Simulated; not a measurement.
The numbers come from plane-wave PAW DFT: PBEsol, no spin polarisation, 420 eV, 8×8×8 Γ-centred k points, fermi-dirac occupations (width 0.1 eV). Nothing was relaxed.

Computed maps in the lattice plane spanned by a (left to right, 5.13 Å, 16 points from zero) and b (bottom to top, 5.13 Å, 16 points from zero), 120° apart, at height 0.250 along c. The fields are smooth PAW ones with compensation charges, not the true ones near nuclei.

Valence density. Digits on a logarithmic scale: 0 up to 0.03 e/Å³, each further digit a factor of 1.6, 9 from 1.3 e/Å³ up:
```
5666665555666665
7665566766556677
8655689986556899
9656999996569999
8668999986689999
6569999965699999
5579999755799997
5568986555688865
5566665555666655
6655566766555667
8655689986556899
9666999986568999
8668999986689999
7679999965699999
5579999755799997
5578986555689875
```

Problem. The cell is VCo3. Which atoms lie within 0.2 Å of this plane, and where (fractions of a and b)?

Solution. V at (0.33, 0.67), Co at (0.84, 0.67), Co at (0.33, 0.16), Co at (0.84, 0.16). The whole cell:
```
V Co
1.0
     5.12646    0.00000    0.00000
    -2.56323    4.43965    0.00000
     0.00000    0.00000    4.11407
V Co
2 6
Cartesian
  -0.0003 2.9599 1.0285
  2.5630 1.4797 3.0856
  2.5632 2.9950 1.0285
  -1.3121 3.7173 3.0856
  1.2511 0.7223 1.0285
  0.0000 1.4447 3.0856
  3.8753 0.7223 1.0285
  1.3121 3.7173 3.0856
```

Origin: a known structure type with other elements, at an estimated volume, so it need not be a known compound. Caveats: no spin polarisation, so a magnetic state may lie lower; atoms or cell far from equilibrium.

Run time: the run behind this (8 atoms in its input) took 97 s (wall time) on one thread (processor not recorded). The program was a development build.
